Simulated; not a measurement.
LaAs, DFT, PBE, all-electron LAPW, scalar-relativistic, run on 1 thread of Arm Neoverse V2 on a shared host.

The structure comes from a relaxation in the same program, started in the zincblende type. Whether it is a known phase or the ground state wasn't checked. The listed cell was then made from it by scaling, straining or moving an atom.

Command: `dft run input.yaml --threads 1 --pin off --max-ram 2048MiB --backend cpu --events-out ev --progress --plain --runs-dir out`

```yaml
crystal:
  lattice:
    - [0.0, 3.3453587103, 3.3453587103]
    - [3.3453587103, 0.0, 3.3453587103]
    - [3.3453587103, 3.3453587103, 0.0]
  atoms:
    - { symbol: La, position: [0.0, 0.0, 0.0] }
    - { symbol: As, position: [0.25, 0.25, 0.25] }
kpoints:
  mp_grid: { grid: [10, 10, 10] }
scf:
  occupations: { method: fermi_dirac, width: 0.03 }
hamiltonian:
  xc: pbe
  pseudopotentials: { kind: all_electron, lapw: { basis_error: 0.0005 } }
output:
  forces: true
  stress: true
  eigenvalues: true
```

(1) How large is the problem that the program sets up?

(2) About how long does it take, and how much memory does it use?

(3) And the same cell and mesh by PAW with the default files, asked for forces, stress, eigenvalues, efg, on the same hardware?

(4) And the same cell and mesh by all-electron PAW (datasets made for this crystal), asked for forces, stress, eigenvalues, efg, on the same hardware?

Answers

(1) 47 irreducible k-points, 531 plane waves at Γ, 32 bands.

(2) 32 s of wall time for 8 SCF iterations, with a peak of 0.35 GiB. Times on shared machines scatter by tens of per cent.

(3) 8.5 s, peak memory 0.44 GiB.

(4) 22 s, peak memory 0.63 GiB.
